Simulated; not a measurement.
A crystal relaxed with r2SCAN has space group Pc (No. 7) and a = 5.160 Å, b = 5.027 Å, c = 5.488 Å, β = 94.9°.

```
atom  site       x       y       z
  Xx    2a  0.2774  0.2261  0.7130
  Sn    2a  0.7512  0.7380  0.8150
   O    2a  0.4244  0.5478  0.9035
   O    2a  0.5556  0.9687  0.5452
   O    2a  0.0652  0.0323  0.3970
   O    2a  0.9262  0.5490  0.1263
```

The r2SCAN gap is indirect, 3.75 eV (Y₂ to Γ), below the direct gap of 3.85 eV at Γ. The HSE06 gap is indirect, 4.79 eV (Y₂ to Γ), below the direct gap of 4.90 eV at Γ. With PBE the valence top lies at Y₂ and the conduction bottom at Γ, 3.14 eV higher; the smallest vertical gap, at Γ, is 3.24 eV. Meshes: r2SCAN 6×6×6, HSE06 4×4×4, PBE 6×6×6. r2SCAN's ε∞ is 4.6, 4.7 and 4.4 along x, y and z.

Question: Which element is Xx?
A. Ti
B. Zr
C. Hf

Answer: B. Xx is Zr: a 12-atom cell of ZrSnO₄ built on monoclinic HfO2 (relaxed group Pc). Zr has 7 O at 2.02–2.43 Å; Sn has 6 O at 2.01–2.24 Å; O has 1 Sn at 2.03 Å and 2 Zr at 2.04–2.23 Å; O has 2 Sn at 2.07–2.24 Å and 2 Zr at 2.19–2.43 Å; O has 1 Sn at 2.01 Å and 2 Zr at 2.02–2.20 Å; O has 2 Sn at 2.03–2.09 Å and 1 Zr at 2.15 Å.

No spin polarisation. The prototype was imposed, so other structures may be more stable.

The runs are scalar-relativistic, without spin-orbit coupling.

The meshes of the hybrids are coarse, so their gaps aren't converged to the digits shown.

For a response run the program warns that the ground state's bands aren't all converged, so ε∞ carries an extra error.

Run times: 7 timed runs behind this (inputs of 12 atoms) took 6.3 s to 1.7 min of wall time each (median 39 s), on one NVIDIA H100 GPU, with 2 threads of AMD EPYC 7R13 (Zen 3). Among them: r2SCAN single point, 6.3 s; PBE band structure, 6.5 s; r2SCAN relaxation, 21 s; PBE relaxation, 39 s; HSE06 single point, 1.7 min. Each time covers all that its run computed. The hosts were shared, so the times are rough. The program was a development build.
